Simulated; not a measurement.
Start of a relaxation of TiAl2N3:

```cif
data_structure
_symmetry_space_group_name_H-M 'P-3m1'
_symmetry_Int_Tables_number 164
_cell_length_a 3.3018
_cell_length_b 3.3018
_cell_length_c 8.0877
_cell_angle_alpha 90.000
_cell_angle_beta 90.000
_cell_angle_gamma 120.000
_cell_volume 76.36
loop_
_atom_site_label
_atom_site_type_symbol
_atom_site_symmetry_multiplicity
_atom_site_Wyckoff_symbol
_atom_site_fract_x
_atom_site_fract_y
_atom_site_fract_z
_atom_site_occupancy
Ti1 Ti 1 b 0.00000 0.00000 0.50000 1
Al1 Al 2 d 0.66667 0.33333 0.83333 1
N1 N 2 d 0.33333 0.66667 0.66667 1
N2 N 1 a 0.00000 0.00000 0.00000 1
```

Method: DFT PBE, scalar-relativistic, plane waves, PAW. Cutoff 420 eV, Gaussian smearing, Γ-centred meshes. Cell and atoms relax first on a coarse mesh and then on a finer one. In between, the cell is made exact in the group found at 0.06 Å. In metals the finer mesh still leaves noise of several meV/atom or more. The steps can't lower the symmetry of their start. Collinear spin, starting moments Ti 1.0 μB; they died out on the coarse mesh, so the last step has no spin.

A guess keeps its type if space group and coordination stay and the shape of the cell changes little (axis ratios within about 15 %, angles within 6°); the volume may change.

Question: Will the relaxed cell still be of the starting type?

Answer: It keeps its type. The symmetry stays P-3m1 (No. 164). The volume per atom shrinks by 30.4 %, from 12.7 to 8.9 Å³. The shortest distance goes from 2.33 Å (Al–N and Ti–N) to 2.03 Å (Al–N). The ratio c/a of the conventional cell changes by a factor of 1.02. Counting neighbours within 15 % of an atom's shortest distance, the start has Al 6, N 6, Ti 6 and the end Al 6, N 6, Ti 6.

Formation energies are uncorrected and refer to the elements' standard structures at the same level (N₂ as a molecule).

Question: At what energy does it end?

Answer: −1.29 eV/atom. A negative formation energy is needed for stability but isn't enough: competing phases decide.

The last run used a 12×12×6 mesh (in the run's order of axes) for its 6-atom cell and Gaussian smearing of 0.10 eV. Symmetry constrained the relaxation, so the result can be a saddle point.

Wall time of the runs with 6 atoms in the input, where recorded: PBE single point, 5.3 s; PBE cell relaxation (3 runs), 4.6 to 46 s each. They ran on one thread of Intel Xeon Platinum 8259CL (Skylake/Cascade Lake). Launch command: `dft run input.yaml --threads 1 --pin off --max-ram 2560MiB --backend cpu --events-out ev --progress --plain --runs-dir out`. Each time covers all that its run computed. The hosts were shared with other jobs. The program was a development build.
